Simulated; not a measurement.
Level of theory: DFT PBE, scalar-relativistic, plane waves, PAW, and for the lanthanide a 4f-in-core norm-conserving potential. Settings: cutoff 690 eV, Γ-centred meshes spaced at most about 0.3 Å⁻¹, and about 0.25 Å⁻¹ or finer for metals (2π included), Gaussian smearing. No spin polarisation.

All energies are static (0 K, no zero-point motion).

Two forms of Ho2Sb2N were relaxed alike.

A.

```xyz
5
Lattice="3.4553 0.0000 0.0000 -1.7277 2.9924 0.0000 0.0000 0.0000 11.6541" Properties=species:S:1:pos:R:3 pbc="T T T"
Ho    0.0000    1.9949    4.4931
Ho    1.7277    0.9975    7.1610
Sb    0.0000    1.9949    9.7145
Sb    1.7277    0.9975    1.9396
N     0.0000    0.0000    5.8270
```

B.

```xyz
5
Lattice="-1.6717 3.8940 4.4649 1.6717 -3.8940 4.4649 1.6717 3.8940 -4.4649" Properties=species:S:1:pos:R:3 pbc="T T T"
Ho    0.0000    2.3317    4.4649
Ho    1.6717    1.5624    0.0000
Sb    1.6717    0.0000    2.9304
Sb    0.0000    3.8940    1.5345
N     0.0000    0.0000    0.0000
```

Problem. Which would you expect to be lower, and how large is the difference?

Solution. They are level within the accuracy (3 meV/atom apart, with B the lower in these runs). A has space group P-3m1 (No. 164), 24.1 Å³/atom and no gap on its mesh; B has space group Immm (No. 71), 23.3 Å³/atom and no gap. Counting N or Sb atoms around Ho (for each partner element, those within 1.25 times its shortest distance or 1.15 times the sum of covalent radii, where it is the nearest in units of that sum or under 1.3), A has Ho 6 and B has Ho 8. Both come from invented guesses.

For metals, differences of a few meV/atom aren't resolved. Spin–orbit coupling, which can matter for Sb, is left out. Cells relaxed within their symmetry can be saddle points.

The lanthanide is trivalent by construction, without f bands, f moments or other valences.
